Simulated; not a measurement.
# A decomposition energy, worked out: TiW2C3

Level of theory: DFT PBE, scalar-relativistic, plane waves, PAW. Settings: cutoff 420 eV, Γ-centred meshes spaced at most about 0.3 Å⁻¹, and about 0.25 Å⁻¹ or finer for metals (2π included), Gaussian smearing. No spin polarisation.

Energies over the elements count from the elements' standard structures at the same level, with no fitted energy shifts.

These are static total energies at zero pressure. These runs have no spin–orbit coupling, which can matter for W. The reference form of C is held partly by dispersion forces, which this level lacks.

A trial structure of TiW2C3 (reached from: Ti and W ordered on rock salt sites; relaxed: space group P-3m1 (No. 164), a = 3.067 Å, c = 7.622 Å) has a formation energy of -0.177 eV/atom. At its composition the lowest mixture among the elements and 7 reference phases computed alike (others may be missing) consists of these:

```csv
phase,source,ΔE_f (eV/atom)
TiC (Fm-3m),textbook type,-0.831
WC (P-6m2),Materials Project,-0.145
```

**Question.** Write the balanced decomposition and find its energy per atom, per formula unit and per mole of formula units.

**Answer.** Balancing Ti, W and C gives TiW2C3 → TiC + 2 WC. The left side holds 6 atoms, and the products take 2/6 (TiC) and 4/6 (WC) of them. The mixture therefore lies at 2/6 × (-0.831) + 4/6 × (-0.145) = -0.374 eV/atom. The reaction energy is -0.374 − (-0.177) = -0.197 eV/atom. Times 6 atoms that is -1.182 eV per TiW2C3, and times 96.485 it is -114 kJ per mole of TiW2C3. Decomposition is downhill, so the trial structure is unstable against this mixture.
